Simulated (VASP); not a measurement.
# Sb (Im-3m) in VASP: settings compared

One crystal, Sb, is run at these levels: PBE, PBEsol; tasks: single point.

All numbers are computed with VASP 6.6.1; they aren't measurements. Logs are shortened: lines on timing, memory, paths and dates and some standing lists are left out, and cuts for length are marked.

## Step 1: Starting point

The structure is cubic, space group Im-3m (No. 229). Conventional cell: a = 3.792 Å, b = 3.792 Å, c = 3.792 Å, α = 90.00°, β = 90.00°, γ = 90.00°. Around Sb (site symmetry m-3m) lie 8 Sb at 3.28 Å.

This isn't the form of Sb at room conditions, which is rhombohedral.

## Step 2: Single point, PBE

The input, INCAR:

```
PREC = Accurate
ENCUT = 520
EDIFF = 1E-6
ISMEAR = -1
SIGMA = 0.05
LREAL = F
LASPH = T
NELM = 100
ALGO = Normal
ISIF = 2
LWAVE = F
LCHARG = F
GGA = PE
NBANDS = 8
```

The input, KPOINTS:

```
regular mesh
0
Gamma
  17 17 17
```

The input, POSCAR:

```
Sb
1.0
   -1.8959232765      1.8959232765      1.8959232765
    1.8959232765     -1.8959232765      1.8959232765
    1.8959232765      1.8959232765     -1.8959232765
Sb
1
Direct
    0.0000000000      0.0000000000      0.0000000000
```

Potentials or basis: VASP PAW PBE potentials, release 64 (Sb).

Command:

```console
$ cat potpaw_PBE.64/Sb/POTCAR > POTCAR
$ mpirun -np 1 vasp_std > vasp.out
```

OUTCAR:

```text
PREC = Accurate
   ENCUT = 520
   EDIFF = 1E-6
   ISMEAR = -1
   LREAL = F
   LASPH = T
   NELM = 100
   ISIF = 2
   GGA = PE

 ion  position               nearest neighbor table
   1  0.000  0.000  0.000-

  LATTYP: Found a body centered cubic cell.
 ALAT       =     3.7918465530

  Lattice vectors:

 A1 = (  -1.8959232765,   1.8959232765,   1.8959232765)
 A2 = (   1.8959232765,  -1.8959232765,   1.8959232765)
 A3 = (   1.8959232765,   1.8959232765,  -1.8959232765)

Analysis of symmetry for initial positions (statically):
=====================================================================
 Subroutine PRICEL returns:
 Original cell was already a primitive cell.

 Routine SETGRP: Setting up the symmetry group for a
 body centered cubic supercell.

 Subroutine GETGRP returns: Found 48 space group operations
 (whereof 48 operations were pure point group operations)
 out of a pool of 48 trial point group operations.

The static configuration has the point symmetry O_h .

Analysis of symmetry for dynamics (positions and initial velocities):
=====================================================================
 Subroutine PRICEL returns:
 Original cell was already a primitive cell.

 Routine SETGRP: Setting up the symmetry group for a
 body centered cubic supercell.

 Subroutine GETGRP returns: Found 48 space group operations
 (whereof 48 operations were pure point group operations)
 out of a pool of 48 trial point group operations.

The dynamic configuration has the point symmetry O_h .

 Subroutine INISYM returns: Found 48 space group operations
 (whereof 48 operations are pure point group operations),
 and found     1 'primitive' translations

----------------------------------------------------------------------------------------

                                     Primitive cell

  volume of cell :      27.2598

  direct lattice vectors                    reciprocal lattice vectors
    -1.895923277  1.895923277  1.895923277     0.000000000  0.263723752  0.263723752
     1.895923277 -1.895923277  1.895923277     0.263723752  0.000000000  0.263723752
     1.895923277  1.895923277 -1.895923277     0.263723752  0.263723752  0.000000000

  length of vectors
     3.283835442  3.283835442  3.283835442     0.372961707  0.372961707  0.372961707

  position of ions in fractional coordinates (direct lattice)
     0.000000000  0.000000000  0.000000000

  ion indices of the primitive-cell ions
   primitive index   ion index
                 1           1

----------------------------------------------------------------------------------------

 KPOINTS: regular mesh

Automatic generation of k-mesh.
 Grid dimensions read from file:
 generate k-points for:   17   17   17

 Generating k-lattice:

  Cartesian coordinates                     Fractional coordinates (reciprocal lattice)
     0.000000000  0.015513162  0.015513162     0.058823529  0.000000000  0.000000000
     0.015513162  0.000000000  0.015513162     0.000000000  0.058823529  0.000000000
     0.015513162  0.015513162  0.000000000     0.000000000  0.000000000  0.058823529

  Length of vectors
     0.021938924  0.021938924  0.021938924

  Shift w.r.t. Gamma in fractional coordinates (k-lattice)
     0.000000000  0.000000000  0.000000000

 Subroutine IBZKPT returns following result:
 ===========================================

 Found    165 irreducible k-points:

 Following reciprocal coordinates:
            Coordinates               Weight
  0.000000  0.000000  0.000000      1.000000
  0.058824  0.000000  0.000000     12.000000
  0.117647  0.000000  0.000000     12.000000
  0.176471  0.000000  0.000000     12.000000
  0.235294  0.000000  0.000000     12.000000
  0.294118  0.000000  0.000000     12.000000
[... 16 lines left out ...]
  0.411765  0.117647  0.000000     48.000000
  0.176471  0.176471  0.000000     24.000000
 [... further k-points ...]
   k-points           NKPTS =    165   k-points in BZ     NKDIM =    165   number of bands    NBANDS=      8
   number of dos      NEDOS =    301   number of ions     NIONS =      1
   total plane-waves  NPLWV =  13824
   dimension x,y,z NGX =    24 NGY =   24 NGZ =   24
   dimension x,y,z NGXF=    48 NGYF=   48 NGZF=   48
   ions per type =               1
   NGX,Y,Z   is equivalent  to a cutoff of  12.15, 12.15, 12.15 a.u.
   NGXF,Y,Z  is equivalent  to a cutoff of  24.30, 24.30, 24.30 a.u.
 SYSTEM =  unknown system
   PREC   = accura    normal or accurate (medium, high low for compatibility)
   ISTART =      0    job   : 0-new  1-cont  2-samecut
   ICHARG =      2    charge: 1-file 2-atom 10-const
   ISPIN  =      1    spin polarized calculation?
   LNONCOLLINEAR =      F non collinear calculations
   LSORBIT =      F    spin-orbit coupling
   LASPH  =      T    aspherical Exc in radial PAW
   ENCUT  =  520.0 eV  38.22 Ry    6.18 a.u.   6.11  6.11  6.11*2*pi/ulx,y,z
   NELM   =    100;   NELMIN=  2; NELMDL= -5     # of ELM steps
   EDIFF  = 0.1E-05   stopping-criterion for ELM
   LREAL  =      F    real-space projection
   EDIFFG = 0.1E-04   stopping-criterion for IOM
   NSW    =      0    number of steps for IOM
   IBRION =     -1    ionic relax: 0-MD 1-quasi-New 2-CG
   NFREE  =      0    steps in history (QN), initial steepest desc. (CG)
   ISIF   =      2    stress and relaxation
   ISYM   =      2    0-nonsym 1-usesym 2-fastsym
   POTIM  = 0.5000    time-step for ionic-motion
   TEBEG  =    0.0;   TEEND  =   0.0 temperature during run
   PSTRESS=    0.0 pullay stress
   NELECT =       5.0000    total number of electrons
   NUPDOWN=      -1.0000    fix difference up-down
   EMIN   =  10.00;   EMAX   =-10.00  energy-range for DOS
   EFERMI =   0.00;   METHOD = LEGACY
   ISMEAR =    -1;   SIGMA  =   0.05  broadening in eV -4-tet -1-fermi 0-gaus
   EFERMI_NEDOS =   21; number of points for ismear=-14 and -15
   IALGO  =     38    algorithm
   IMIX   =      4    mixing-type and parameters
     AMIX     =   0.40;   BMIX     =  1.00
     AMIX_MAG =   1.60;   BMIX_MAG =  1.00
  volume/ion in A,a.u.               =      27.26       183.96
  Fermi-wavevector in a.u.,A,eV,Ry     =   0.930159  1.757747 11.771715  0.865197
  Thomas-Fermi vector in A             =   2.056518
   LORBIT       =      0    0 simple, 1 ext, 2 COOP (PROOUT), +10 PAW based schemes
   GGA     = PE    functional components
   LHFCALC =     F    Hartree Fock is set to
   AEXX    =    0.0000 exact exchange contribution
   IVDW    =     0    specifies the selected vdW correction
   LEPSILON=     F    determine dielectric tensor
   LRPA    =     F    only Hartree local field effects (RPA)
 non-spin polarized calculation
  energy-cutoff  :      520.00
  volume of cell :       27.26
 maximum number of plane-waves:       743
   NGX = 13   NGY = 13   NGZ = 13

 number of electron       5.0000000 magnetization

 Free energy of the ion-electron system (eV)
  ---------------------------------------------------
  ext. energy  EPLUGINS =         0.00000000
  ---------------------------------------------------
  free energy    TOTEN  =        -3.90608883 eV

  energy without entropy =       -3.89903314  energy(sigma->0) =       -3.90256098

 E-fermi :   8.3085     XC(G=0): -10.1757

 val. band max:        8.3053520533   @ k =   0.2353   0.1176   0.1176
 cond. band min:       8.3167640214   @ k =  -0.4706  -0.4706   0.1176
 fundamental gap:      0.0114119682
 Fermi energy:         8.3085379401

 k-point     1 :       0.0000    0.0000    0.0000
  band No.  band energies     occupation
      1      -4.4568      2.00000
      2      13.6814      0.00000
      3      13.6814      0.00000
      4      13.6814      0.00000
      5      18.7878      0.00000
      6      18.7878      0.00000
      7      18.7878      0.00000
      8      20.0747      0.00000

 k-point     2 :       0.0588    0.0000    0.0000
  band No.  band energies     occupation
      1      -4.3852      2.00000
      2      13.1024      0.00000
      3      13.4408      0.00000
      4      13.6221      0.00000
      5      18.3025      0.00000
      6      18.3366      0.00000
      7      19.1095      0.00000
      8      19.6745      0.00000

 k-point     3 :       0.1176    0.0000    0.0000
  band No.  band energies     occupation
      1      -4.1709      2.00000
      2      11.7336      0.00000
      3      12.8631      0.00000
      4      13.4494      0.00000
      5      17.4363      0.00000
      6      17.5721      0.00000
      7      19.3352      0.00000
      8      19.8205      0.00000

 k-point     4 :       0.1765    0.0000    0.0000
  band No.  band energies     occupation
      1      -3.8156      2.00000
      2      10.0636      0.00000
      3      12.1709      0.00000
      4      13.1858      0.00000
      5      16.6221      0.00000
      6      16.9061      0.00000
      7      19.2658      0.00000
      8      20.0904      0.00000

 k-point     5 :       0.2353    0.0000    0.0000
  band No.  band energies     occupation
      1      -3.3235      2.00000
      2       8.3374      0.71931
      3      11.4979      0.00000
      4      12.8733      0.00000
      5      15.9571      0.00000
      6      16.3428      0.00000
      7      19.4579      0.00000
      8      20.4602      0.00000
[... 177 lines left out ...]
 k-point    22 :       0.3529    0.1176    0.0000
  band No.  band energies     occupation
      1      -1.0278      2.00000
      2       3.9938      2.00000
      3       8.8202      0.00007
      4      11.3133      0.00000
      5      15.5048      0.00000
      6      17.2345      0.00000
      7      19.9899      0.00000
      8      22.8588      0.00000

 k-point    23 :       0.4118    0.1176    0.0000
  band No.  band energies     occupation
      1      -0.4361      2.00000
      2       3.1400      2.00000
      3       8.6471      0.00229
      4      11.2015      0.00000
      5      15.3902      0.00000
      6      17.1799      0.00000
      7      20.6921      0.00000
      8      21.9490      0.00000

 k-point    24 :       0.1765    0.1765    0.0000
  band No.  band energies     occupation
      1      -2.5665      2.00000
      2       7.1504      2.00000
      3       9.2595      0.00000
      4      11.7755      0.00000
      5      16.4772      0.00000
      6      17.3511      0.00000
      7      19.8529      0.00000
      8      20.9223      0.00000

 [... further k-points ...]
[... 5 lines left out ...]
  --------------------------------------------------------------------------------------
  -------------------------------------------------------------------------------------
  Total       -0.0240394     -0.0240394     -0.0240394     -0.0000000     -0.0000000      0.0000000
  in kB       -1.4129021     -1.4129021     -1.4129021     -0.0000000     -0.0000000      0.0000000
  external PRESSURE =      -1.4129021 kB  Pullay stress =       0.0000000 kB

 VOLUME and BASIS-vectors are now :
 -----------------------------------------------------------------------------
  energy-cutoff  :      520.00
  volume of cell :       27.26
      direct lattice vectors                 reciprocal lattice vectors
    -1.895923277  1.895923277  1.895923277     0.000000000  0.263723752  0.263723752
     1.895923277 -1.895923277  1.895923277     0.263723752  0.000000000  0.263723752
     1.895923277  1.895923277 -1.895923277     0.263723752  0.263723752  0.000000000

 POSITION                                       TOTAL-FORCE (eV/Angst)
 -----------------------------------------------------------------------------------
      0.00000      0.00000      0.00000        -0.000000     -0.000000     -0.000000
 -----------------------------------------------------------------------------------
    total drift:                                0.000000      0.000000      0.000000

  FREE ENERGIE OF THE ION-ELECTRON SYSTEM (eV)
  ---------------------------------------------------
  free  energy   TOTEN  =        -3.9060888273 eV

  energy  without entropy=       -3.8990331422  energy(sigma->0) =       -3.90256098
```

Run time: 12 s. Hardware: 1 thread of Intel Xeon Platinum 8488C (Sapphire Rapids), shared host; peak memory 0.15 GiB.

Results:

```
Free energy            : -3.9061 eV
Pressure               : -0.1 GPa
Band gap on the k mesh : none (metal or under the smearing width)
```

Levels at points of the mesh, in eV from the Fermi level:
```
           k point  band 1  band 2  band 3  band 4  band 5  band 6
(0.00, 0.00, 0.00)  -12.77    5.37    5.37    5.37   10.48   10.48
```

The run has no spin-orbit coupling, so splittings on Sb are missing.

## Step 3: Single point, PBEsol

The input, INCAR:

```
  ALGO = Normal
  EDIFF = 1E-7
  ENCUT = 520
  GGA = PS
  ISIF = 2
  ISMEAR = -1
  LASPH = True
  LCHARG = True
  LELF = True
  LREAL = False
  LVHAR = True
  LWAVE = False
  NBANDS = 8
  NELM = 100
  PREC = Accurate
  SIGMA = 0.05
```

The input, KPOINTS:

```
k-points
0
Gamma
  17 17 17
```

POSCAR is that of step 2.

Potentials or basis: VASP PAW PBE potentials, release 64 (Sb).

Command:

```console
$ cat potpaw_PBE.64/Sb/POTCAR > POTCAR
$ mpirun -np 1 vasp_std > vasp.out
```

Run time: 12 s. Hardware: 1 thread of Intel Xeon Platinum 8488C (Sapphire Rapids), shared host; peak memory 0.16 GiB.

It converged, with:

- Free energy: -4.3716 eV
- Pressure: -3.0 GPa
- Band gap on the k mesh: none (metal or under the smearing width)

Levels at points of the mesh, in eV from the Fermi level:
```csv
k point,band 1,band 2,band 3,band 4,band 5,band 6,band 7,band 8
"(0.00, 0.00, 0.00)",-12.77,5.37,5.37,5.37,10.54,10.54,10.54,11.77
```

Caveat: the PAW data sets were made with another functional, which shifts forces and pressure a little.
